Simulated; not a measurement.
Computed with DFT PBE, scalar-relativistic, plane waves, PAW. All cells share a 420 eV cutoff and Γ-centred k meshes spaced at most about 0.3 Å⁻¹ (about 0.25 or finer for metals, 2π included). No spin polarisation.

All energies are static (0 K, no zero-point motion).

Question: Order these relaxed structures of HfNb₃F by energy, lowest first, with the energy over the lowest of them.
1.

```
CELL_PARAMETERS angstrom
3.46132 0.00000 0.00000
-1.73066 2.99759 0.00000
0.00000 0.00000 9.47687
ATOMIC_POSITIONS crystal
Hf 0.00000 0.00000 0.00000
Nb 0.33333 0.66667 0.76522
Nb 0.33333 0.66667 0.23478
Nb 0.33333 0.66667 0.50000
F 0.00000 0.00000 0.50000
```

2.

```
CELL_PARAMETERS angstrom
2.69583 -5.35211 0.00000
2.69583 5.35211 0.00000
0.00000 0.00000 3.97434
ATOMIC_POSITIONS crystal
Hf 0.00000 0.00000 0.50000
Nb 0.74818 0.25182 0.50000
Nb 0.25182 0.74818 0.50000
Nb 0.50000 0.50000 0.50000
F 0.50000 0.50000 0.00000
```

3.

```
CELL_PARAMETERS angstrom
6.56026 0.00000 0.00000
-3.28013 5.68136 0.00000
0.00000 0.00000 4.64419
ATOMIC_POSITIONS crystal
Hf 0.00000 0.00000 0.00000
Nb 0.13518 0.86482 0.50000
Nb 0.13518 0.27037 0.50000
Nb 0.72963 0.86482 0.50000
F 0.33333 0.66667 0.50000
```

Answer: 1 (0 meV/atom), 2 (504 meV/atom), 3 (582 meV/atom). Forms: cell 1 P-6m2; cell 2 Cmmm; cell 3 P-6m2. Counting Hf or Nb atoms around F (for each partner element, those within 1.25 times its shortest distance or 1.15 times the sum of covalent radii, where it is the nearest in units of that sum or under 1.3): cell 1 has F 3; cell 2 has F 2; cell 3 has F 3. All come from invented guesses. The lowest form computed isn't among them: it has the antiperovskite type, space group Pm-3m (No. 221), 17.2 Å³/atom and lies 0.37 eV/atom below the best shown. Even the lowest of the cells shown lies +0.28 eV/atom against the elements.

These runs have no spin–orbit coupling, which can matter for Hf. A magnetic state wasn't ruled out in cells without spin, among them P-6m2 at 19.7 Å³/atom, Cmmm, P-6m2 at 34.6 Å³/atom. Cells relaxed within their symmetry can be saddle points. Some types were kept out of the candidates beforehand, so the set may lack a known form.
